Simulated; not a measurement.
## Trial structures of Bi₂Te₂O: starts and ends

Computed with DFT PBE, scalar-relativistic, plane waves, PAW. Settings: cutoff 420 eV, Γ-centred meshes spaced at most about 0.3 Å⁻¹, and about 0.25 Å⁻¹ or finer for metals (2π included), Gaussian smearing. No spin polarisation in the final relaxations.

Each guess was relaxed in cell and atoms at zero pressure, within the symmetry of its start. These are static total energies at zero pressure. Coordination counts O or Te atoms around Bi (for each partner element, those within 1.25 times its shortest distance or 1.15 times the sum of covalent radii, where it is the nearest in units of that sum or under 1.3; a plus sign parts groups by distance over the sum of covalent radii).

| guess | made from | start group | V start (Å³/atom) | end group | V end (Å³/atom) | coordination at the end | gap on mesh (eV) | E over the lowest end (meV/atom) |
| --- | --- | --- | --- | --- | --- | --- | --- | --- |
| 1 | random cell | P6/mmm | 34.4 | P6/mmm | 30.3 | Bi 2 | 0 | 674 |
| 2 | random cell | P6/mmm | 43.1 | P6/mmm | 28.9 | Bi 1+1 | 0 | 286 |
| 3 | HoCr2Si2 type | I4/mmm | 28.7 | I4/mmm | 43.6 | Bi 1+4 | 0.68 | 0 |
| 4 | LiNd2Si2 type | P4/mbm | 33.8 | ? | ? | ? | ? | ? |
| 5 | CeMg2Si2 type | P4/mmm | 30.9 | P4/mmm | 31.4 | Bi 4 | 0 | 970 |
| 6 | LaAl2Ge2 type | P-3m1 | 31.2 | P-3m1 | 27.8 | Bi 3 | 0 | 362 |

Guess 4 as it starts:

```
Bi Te O
1.0
     8.39151    0.00000    0.00000
     0.00000    8.39151    0.00000
     0.00000    0.00000    4.79660
Bi Te O
4 4 2
Cartesian
  0.9583 5.1541 0.0000
  7.4332 3.2374 0.0000
  5.1541 7.4332 0.0000
  3.2374 0.9583 0.0000
  5.7163 1.5206 2.3983
  2.6752 6.8710 2.3983
  1.5206 2.6752 2.3983
  6.8710 5.7163 2.3983
  4.1958 4.1958 0.0000
  0.0000 0.0000 0.0000
```

Problem. Fill in the missing row: what does this guess relax into, and where does it rank?

Solution. It ends in space group P4/mbm (No. 127), with a = 6.635 Å, c = 6.416 Å, 28.2 Å³/atom and no gap. It lies 159 meV/atom over the lowest end, above guess 3 and below guess 2. Counting O or Te atoms around Bi, this end has Bi 4 and the lowest (guess 3) has Bi 1+4. This end holds Te–Te pairs (shortest 2.92 Å); in the lowest (guess 3) the shortest Te–Te distance is 4.33 Å.

```
CELL_PARAMETERS angstrom
6.63523 0.00000 0.00000
0.00000 6.63523 0.00000
0.00000 0.00000 6.41567
ATOMIC_POSITIONS crystal
Bi 0.31446 0.81446 0.00000
Bi 0.68554 0.18554 0.00000
Bi 0.81446 0.68554 0.00000
Bi 0.18554 0.31446 0.00000
Te 0.65534 0.15534 0.50000
Te 0.34466 0.84466 0.50000
Te 0.15534 0.34466 0.50000
Te 0.84466 0.65534 0.50000
O 0.50000 0.50000 0.00000
O 0.00000 0.00000 0.00000
```

Energies over the elements count from the elements' standard structures at the same level (O₂ as a molecule), with no fitted energy shifts.

Problem. Is the lowest end bound against the elements?

Solution. Yes: its formation energy is −0.359 eV/atom. Whether it is stable depends on the other phases of the system, which aren't compared here.

No dispersion correction is applied, so the spacing and binding between layers, chains or molecules are poorly described (P-3m1), and this can change margins and order among such cells. These runs have no spin–orbit coupling, which can matter for Bi and Te. Kohn–Sham gaps at this level usually fall short of measured ones. The missing spin–orbit coupling can work the other way here. The zero gap of P-3m1 may come from the functional, which often closes small gaps. A magnetic state wasn't ruled out in cells without spin, among them P4/mmm. The reference form of Te is held partly by dispersion forces, which this level lacks. Cells relaxed within their symmetry can be saddle points. A lower structure may well exist outside this small set. Some types were kept out of the candidates beforehand, so the set may lack a known form.

Run times: 6 of the runs behind this (PBE cell relaxation; inputs of 5 to 10 atoms) needed 1.8 to 7.4 min of wall time each (median 3.2 min), on one thread of Intel Xeon at 2.7 GHz. Launch command: `dft run input.yaml --threads 1 --pin off --max-ram 2560MiB --backend cpu --events-out ev --progress --plain --runs-dir out`. The hosts were shared with other jobs. The program was a development build.
